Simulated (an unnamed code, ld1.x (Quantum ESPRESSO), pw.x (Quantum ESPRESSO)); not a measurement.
# What a changed setting does to a pw.x run (bcc Si)

Potential: norm-conserving RRKJ (Kleinman–Bylander form), ld1.x (Quantum ESPRESSO) 7.5, PBEsol; core [Ne], reference 3s2 3p2; waves: 3p (bound): rc 2.06 bohr; 3d channel at 0.15 Ry: rc 1.40 bohr; 3s (bound): rc 1.35 bohr; local part: the s channel; core correction: none.

The reference run (k-mesh 15³, cutoffs 100/400 Ry, Fermi–Dirac 0.01 Ry, mixing_beta 0.4, conv_thr 1e-9, no spin) gives -0.07 GPa at 14.254 Å³/atom, where all-electron LAPW gives 0.14 GPa. This run, with its own iteration cap, changes ecutwfc (ecutrho with it) to 3, a wrong or extreme entry chosen on purpose.

```
&control
  calculation='scf', prefix='x', pseudo_dir='./', outdir='./tmp', tstress=.true., disk_io='none'
/
&system
  ibrav=0, nat=1, ntyp=1, ecutwfc=3, ecutrho=12, nbnd=9,
  occupations='smearing', smearing='fd', degauss=0.01
/
&electrons
  conv_thr=1e-09, mixing_beta=0.4, electron_maxstep=70
/
ATOMIC_SPECIES
Si 1.0 Si.UPF
CELL_PARAMETERS angstrom
  -1.52742158 1.52742158 1.52742158
  1.52742158 -1.52742158 1.52742158
  1.52742158 1.52742158 -1.52742158
ATOMIC_POSITIONS crystal
Si 0.0000 0.0000 0.0000
K_POINTS automatic
15 15 15 0 0 0
```

```bash
pw.x < Si.scf.in > Si.scf.out
```

How does the run end?

It stops with "memory_report: more bands than PWs!".

```
Message from routine setup:
     using ibrav=0 with symmetry is DISCOURAGED, use correct ibrav instead
     lattice parameter (alat)  =       4.9994  a.u.
     unit-cell volume          =      96.1908 (a.u.)^3
     number of electrons       =         4.00
     number of Kohn-Sham states=            9
     kinetic-energy cutoff     =       3.0000  Ry
     charge density cutoff     =      12.0000  Ry
     scf convergence threshold =      1.0E-09
     Exchange-correlation= PBESOL
     number of k points=   120  Fermi-Dirac smearing, width (Ry)=  0.0100
     Error in routine memory_report (1):
     more bands than PWs!
```

Time and hardware: one of the runs behind this took 2.6 s of wall time on one thread of Arm Neoverse V1. The host was shared with other jobs, which can slow a run.
